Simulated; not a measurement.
Space group P3m1 (No. 156). a = 3.256 Å, b = 3.256 Å, c = 8.968 Å, α = 90.00°, β = 90.00°, γ = 120.00°
| atom | site | symmetry | x | y | z |
| --- | --- | --- | --- | --- | --- |
| Sc | 1a | 3m. | 0.0000 | 0.0000 | 0.9731 |
| B | 1a | 3m. | 0.0000 | 0.0000 | 0.6814 |
| B | 1b | 3m. | 0.3333 | 0.6667 | 0.3910 |
| P | 1a | 3m. | 0.0000 | 0.0000 | 0.4626 |
| P | 1b | 3m. | 0.3333 | 0.6667 | 0.1742 |
| P | 1c | 3m. | 0.6667 | 0.3333 | 0.7576 |

Equation of state of this ScB₂P₃ structure (not necessarily the ground state), with shape and atoms relaxed at each volume where symmetry leaves them free. It has no gap at any of these volumes. Computed with an electronic-structure code, DFT PBE, scalar-relativistic, plane waves, PAW.

Plane waves to 420 eV, a k mesh through Γ of 12×12×4 on the computed 6-atom cell and Gaussian smearing (0.10 eV); no spin polarisation.

```tsv
V (Å³/atom)	E − E(largest V) (meV/atom)	P (GPa)
12.078	50.99	20.95
12.490	5.75	14.46
12.902	-24.04	8.89
13.314	-40.56	4.11
13.725	-45.69	0.01
14.137	-41.05	-3.51
14.549	-28.09	-6.49
15.098	0.00	-9.77
```

Problem. Fit a third-order Birch–Murnaghan equation, E = E0 + (9V0B0/16)·[(x − 1)³B0' + (x − 1)²(6 − 4x)] with x = (V0/V)^(2/3), to E(V).

Solution. V0 = 13.73 Å³/atom, B0 = 126 GPa, B0' = 4.2.

The cell was found from a proposed guess, not taken from experiment.

Cost: of two of the runs behind this (PBE cell relaxation; inputs of 6 atoms), the shorter took 7 s of wall time and the longer 30 s, on one thread of Intel Xeon 6975P-C (Granite Rapids). Launch command: `dft run input.yaml --threads 1 --pin off --max-ram 2560MiB --backend cpu --events-out ev --progress --plain --runs-dir out`. The hosts were shared with other jobs. The program was a development build.
